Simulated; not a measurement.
Below is a relaxed structure of Sn2GeO3. The cell was found from a structure generator's guess, not taken from experiment.

The calculation used DFT PBE, scalar-relativistic, plane waves, PAW. Cutoff 420 eV, Γ-centred mesh, Gaussian smearing, no spin polarisation.

```
Sn Ge O
1.0
     3.79050    0.00000    0.00000
     0.00000    3.79050    0.00000
     0.00000    0.00000   14.73499
Sn Ge O
4 2 6
Direct
  0.00000 0.00000 0.07582
  0.50000 0.50000 0.26237
  0.50000 0.50000 0.58768
  0.50000 0.50000 0.91465
  0.00000 0.00000 0.40944
  0.00000 0.00000 0.73509
  0.50000 0.00000 0.99569
  0.50000 0.00000 0.34311
  0.50000 0.00000 0.66868
  0.00000 0.50000 0.99569
  0.00000 0.50000 0.34311
  0.00000 0.50000 0.66868
```

The zero of energy is the elements' standard structures at the same level (O₂ as a molecule); no fitted shifts are applied. The references include grey tin.

Task: Find its symmetry and describe it.

Result: P4mm (No. 99). Conventional cell: a = 3.791 Å, c = 14.735 Å. Around Sn on its first site lie 4 O at 2.23 Å; Sn on its second site has 4 O at 2.24 Å; Ge on its first site has 4 O at 2.13 Å; O on its first site has 4 Sn at 2.23–2.24 Å and 4 O at 2.68 Å; 5 more sites not described.

Task: How far does it lie from the elements in energy?

Result: −1.177 eV/atom.

Task: Is it a metal?

Result: No, the gap on the 8×8×2 mesh is 0.85 eV.

The last run used an 8×8×2 mesh (in the run's order of axes) for its 12-atom cell and Gaussian smearing of 0.02 eV. Weakly bound directions are ill-defined at this level, which has no dispersion term. Kohn–Sham gaps at this level usually fall short of measured ones. A structure relaxed within its symmetry needn't be a true minimum. Another cell of Sn2GeO3 relaxed alike, in P2_1/m, lies 14 meV/atom lower, so this cell isn't the stable form at this level.

Wall time of the runs with 12 atoms in the input, where recorded: PBE single point, 17 s; PBE cell relaxation (3 runs), 2 to 6.5 min each. They ran on one thread of Arm Neoverse V2. Launch command: `dft run input.yaml --threads 1 --pin off --max-ram 2560MiB --backend cpu --events-out ev --progress --plain --runs-dir out`. Each time covers all that its run computed. The hosts were shared, so the times are rough. The program was a development build.
